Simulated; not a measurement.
Runs of the program on TePd. The structure is cubic, space group F-43m (No. 216). Conventional cell: a = 6.621 Å, b = 6.621 Å, c = 6.621 Å, α = 90.00°, β = 90.00°, γ = 90.00°. Around Pd (site symmetry -43m) lie 4 Te at 2.87 Å. Te (site symmetry -43m) is surrounded by 4 Pd at 2.87 Å. Measurements of this composition are mostly on another form, of space group No. 194.

```tsv
level	U	hubbard projectors	double counting	gap on the mesh (eV)	pressure (GPa)
LDA+U	Pd d U = 6 eV	ortho-atomic (the default)	fll (the default)	none	(a)
LDA+U	Pd d U = 2 eV	ortho-atomic (the default)	fll (the default)	none	-12.5
LDA	-	-	-	none	-12.6
LDA+U	Pd d U = 4 eV	ortho-atomic (the default)	fll (the default)	none	-12.4
LDA+U	Pd d U = 8 eV	ortho-atomic (the default)	fll (the default)	none	-11.7
LDA+U	Pd d U = 5 eV	ortho-atomic (the default)	fll (the default)	none	-12.2
LDA+U	Pd d U = 1 eV	ortho-atomic (the default)	fll (the default)	none	-12.6
LDA+U	Pd d U = 3 eV	ortho-atomic (the default)	fll (the default)	none	-12.5
```

Alike in all rows: task band structure; potentials or basis built-in PAW; no spin polarisation; cell as given; k mesh 7 × 7 × 7; cutoff (eV) 420; smearing fermi-dirac 0.05 eV.

Task: Estimate the missing entries.

Result: (a) -12.1.

Caveats: spin-orbit coupling is left out, which moves the levels of the heavy elements; the PAW data sets come from PBE, with cores solved anew for the run's functional, which leaves a small shift of forces and pressure; U without spin polarisation on a metal has little footing (some runs); the U is typed as a test and isn't derived for this compound (some runs).

A k mesh can miss the band edges, and the runs leave out spin-orbit coupling on Pd, Te.

A gap of «none» marks a metal or a gap under the smearing width.

Wall times with 2 atoms in the input: LDA+U band structure (7 runs), 7.9 to 12 s each; LDA band structure, 11 s. They ran on 2 threads of Arm Neoverse V1. Launch command: `dft run input.yaml --threads 2 --pin off --max-ram 5632MiB --backend cpu --events-out ev --progress --plain --runs-dir out`. This isn't a like-for-like benchmark. The hosts were shared with other jobs. The program was a development build.
